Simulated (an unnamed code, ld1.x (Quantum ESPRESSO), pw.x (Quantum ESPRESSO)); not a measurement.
**Equation-of-state test of one PAW potential (Cm (Z = 96))**

- Element: Cm (Z = 96)
- Generator: ld1.x (Quantum ESPRESSO) 7.5
- Type: PAW
- Functional: PBE
- Relativity: scalar-relativistic
- Frozen core: [Xe] 4f14 5d10
- Valence charge: 18
- Reference configuration: 5f7 6s2 6p6 6d1 7s2 7p0
- Partial waves: 6s (bound): rcut 1.95, rcutus 2.30 bohr; 7s (bound): rcut 1.95, rcutus 2.30 bohr; 6p (bound): rcut 2.30, rcutus 3.44 bohr; 7p (bound, empty): rcut 2.30, rcutus 3.44 bohr; 6d (bound): rcut 2.25, rcutus 3.10 bohr; 6d channel at 0.25 Ry: rcut 2.25, rcutus 3.10 bohr; 5f (bound): rcut 1.40, rcutus 1.55 bohr; 5f channel at 1.8 Ry: rcut 1.40, rcutus 1.55 bohr
- Local potential: all-electron potential smoothed inside 3.00 bohr (lloc = -1)
- Core correction: Bessel-smoothed model core, default radius (core density twice the valence density)
- Augmentation charge: BG, radius 1.25 bohr

Crystal test: bcc Cm in pw.x 7.5, no spin, 12³ k-points, Fermi–Dirac smearing 0.01 Ry, cutoffs 145/900 Ry. The lattice is a test structure that the element need not adopt, and mesh and smearing are coarse. Spin polarisation and strong correlation are left out, which matters for this element.

pw.x input:

```
&control
  calculation='scf', prefix='x', pseudo_dir='./', outdir='./tmp', tstress=.true., disk_io='low'
/
&system
  ibrav=0, nat=1, ntyp=1, ecutwfc=145, ecutrho=900, nbnd=17,
  occupations='smearing', smearing='fd', degauss=0.01
/
&electrons
  conv_thr=1e-09, mixing_beta=0.4, electron_maxstep=70
/
ATOMIC_SPECIES
Cm 1.0 Cm.UPF
CELL_PARAMETERS angstrom
  -1.95684641 1.95684641 1.95684641
  1.95684641 -1.95684641 1.95684641
  1.95684641 1.95684641 -1.95684641
ATOMIC_POSITIONS crystal
Cm 0.0000 0.0000 0.0000
K_POINTS automatic
12 12 12 0 0 0
```

```bash
pw.x < Cm.scf.in > Cm.scf.out
```

Question: How does the run end?

Answer: Failed (cdiaghg: S matrix not positive definite). The atomic test gives a lowest overlap eigenvalue of -0.45 in the p channel. The largest radius (3.44 bohr) exceeds half the bond length (3.20 bohr), so the spheres overlap, which is one possible source of error among others. The ghost test of this file was not conclusive. Its overlap operator is not positive definite. Atomic configuration tests: test run stopped at test 1 of 7 (negative rho). The log shows:

```
Message from routine setup:
     using ibrav=0 with symmetry is DISCOURAGED, use correct ibrav instead
     lattice parameter (alat)  =       6.4050  a.u.
     unit-cell volume          =     202.2678 (a.u.)^3
     number of electrons       =        18.00
     number of Kohn-Sham states=           17
     kinetic-energy cutoff     =     145.0000  Ry
     charge density cutoff     =     900.0000  Ry
     scf convergence threshold =      1.0E-09
     Exchange-correlation= SLA  PW   PBX  PBC
     number of k points=    72  Fermi-Dirac smearing, width (Ry)=  0.0100
     iteration #  1     ecut=   145.00 Ry     beta= 0.40
     Error in routine cdiaghg (52):
     S matrix not positive definite
```
